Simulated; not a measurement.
The calculation used DFT PBE, scalar-relativistic, plane waves, PAW. All cells share a 420 eV cutoff and Γ-centred k meshes spaced at most about 0.3 Å⁻¹ (about 0.25 or finer for metals, 2π included). No spin polarisation.

All energies are static (0 K, no zero-point motion).

Compare these two cells of GaIr₅, each relaxed at this level.

A.

```yaml
crystal:
  lattice:
    - [2.77838, 0.00000, 0.00000]
    - [-1.38919, 2.40614, 0.00000]
    - [0.00000, 0.00000, 13.04249]
  atoms:
    - { symbol: Ga, position: [0.66667, 0.33333, 0.50000] }
    - { symbol: Ir, position: [0.66667, 0.33333, 0.83077] }
    - { symbol: Ir, position: [0.00000, 0.00000, 0.00000] }
    - { symbol: Ir, position: [0.66667, 0.33333, 0.16923] }
    - { symbol: Ir, position: [0.00000, 0.00000, 0.34228] }
    - { symbol: Ir, position: [0.00000, 0.00000, 0.65772] }
```

B.

```yaml
crystal:
  lattice:
    - [2.76330, 0.00000, 0.00000]
    - [0.00000, 2.76330, 0.00000]
    - [0.00000, 0.00000, 11.36563]
  atoms:
    - { symbol: Ga, position: [0.50000, 0.50000, 0.00000] }
    - { symbol: Ir, position: [0.50000, 0.50000, 0.33159] }
    - { symbol: Ir, position: [0.50000, 0.50000, 0.66841] }
    - { symbol: Ir, position: [0.00000, 0.00000, 0.16248] }
    - { symbol: Ir, position: [0.00000, 0.00000, 0.83752] }
    - { symbol: Ir, position: [0.00000, 0.00000, 0.50000] }
```

**Question.** Which would you expect to be lower, and how large is the difference?

**Answer.** B is lower, by 62 meV/atom. A has Ga and Ir ordered on hcp sites, space group P-6m2 (No. 187), 14.5 Å³/atom and no gap on its mesh; B has Ga and Ir ordered on fcc sites, space group P4/mmm (No. 123), 14.5 Å³/atom and no gap. In A, around Ga lie 6 Ir at 2.61 Å and 6 Ga at 2.78 Å; Ir on a site of symmetry 3m is surrounded by 12 Ir at 2.73–2.78 Å; Ir on a site of symmetry -6m2 has 12 Ir at 2.73–2.78 Å; 1 more site not described. In B, Ga has 8 Ir at 2.69 Å and 4 Ga at 2.76 Å; around Ir on a site of symmetry 4mm lie 12 Ir at 2.74–2.76 Å; Ir on a second site of symmetry 4mm is surrounded by 4 Ga at 2.69 Å and 8 Ir at 2.74–2.76 Å; 1 more site not described. Both come from invented guesses.

Spin–orbit coupling, which can matter for Ir, is left out. Cells relaxed within their symmetry can be saddle points.
